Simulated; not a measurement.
Computed with an electronic-structure code, DFT PBE, scalar-relativistic, plane waves, PAW. All cells share a 420 eV cutoff and Γ-centred k meshes spaced at most about 0.3 Å⁻¹ (about 0.25 or finer for metals, 2π included). No spin polarisation.

Temperature and zero-point effects are left out.

Question: Order these relaxed structures of Al3BSb4 by energy, lowest first, with the energy over the lowest of them.
1.

```xyz
8
Lattice="4.2094 0.0000 0.0000 0.0000 4.2094 0.0000 0.0000 0.0000 12.2081" Properties=species:S:1:pos:R:3 pbc="T T T"
Al    2.1047    2.1047    2.8698
Al    0.0000    0.0000    6.1040
Al    2.1047    2.1047    9.3383
B     0.0000    0.0000    0.0000
Sb    2.1047    0.0000   10.9719
Sb    0.0000    2.1047    1.2362
Sb    2.1047    0.0000    4.4854
Sb    0.0000    2.1047    7.7227
```

2.

```xyz
8
Lattice="5.9967 0.0000 0.0000 0.0000 5.9967 0.0000 0.0000 0.0000 5.9967" Properties=species:S:1:pos:R:3 pbc="T T T"
Al    2.9983    0.0000    0.0000
Al    0.0000    0.0000    2.9983
Al    0.0000    2.9983    0.0000
B     2.9983    2.9983    2.9983
Sb    1.6266    4.3701    1.6266
Sb    1.6266    1.6266    4.3701
Sb    4.3701    4.3701    4.3701
Sb    4.3701    1.6266    1.6266
```

3.

```xyz
8
Lattice="-3.0013 3.0013 5.9550 3.0013 -3.0013 5.9550 3.0013 3.0013 -5.9550" Properties=species:S:1:pos:R:3 pbc="T T T"
Al    3.0013    0.0000    2.9775
Al    0.0000    0.0000    5.9550
Al    0.0000    3.0013    2.9775
B     0.0000    0.0000    0.0000
Sb    1.3317    1.3317   -1.3728
Sb    1.6696   -1.6696    7.3279
Sb    1.6696    1.6696    4.5822
Sb   -1.6696    1.6696    7.3279
```

Answer: 3 (0 meV/atom), 2 (37 meV/atom), 1 (51 meV/atom). Forms: cell 3 I-42m; cell 2 P-43m; cell 1 P-4m2. Counting Sb atoms around Al and B (those within 1.25 times the shortest such distance or 1.15 times the sum of covalent radii): cell 3 has Al 4, B 4; cell 2 has Al 4, B 4; cell 1 has Al 4, B 4. All come from invented guesses. Shaken at random and relaxed again, cell 1 came back. Even the lowest of the cells shown lies +0.04 eV/atom against the elements.

For metals, differences of a few meV/atom aren't resolved. Spin–orbit coupling, which can matter for Sb, is left out. Cells without such a test can be saddle points. Some types were kept out of the candidates beforehand, so the set may lack a known form.
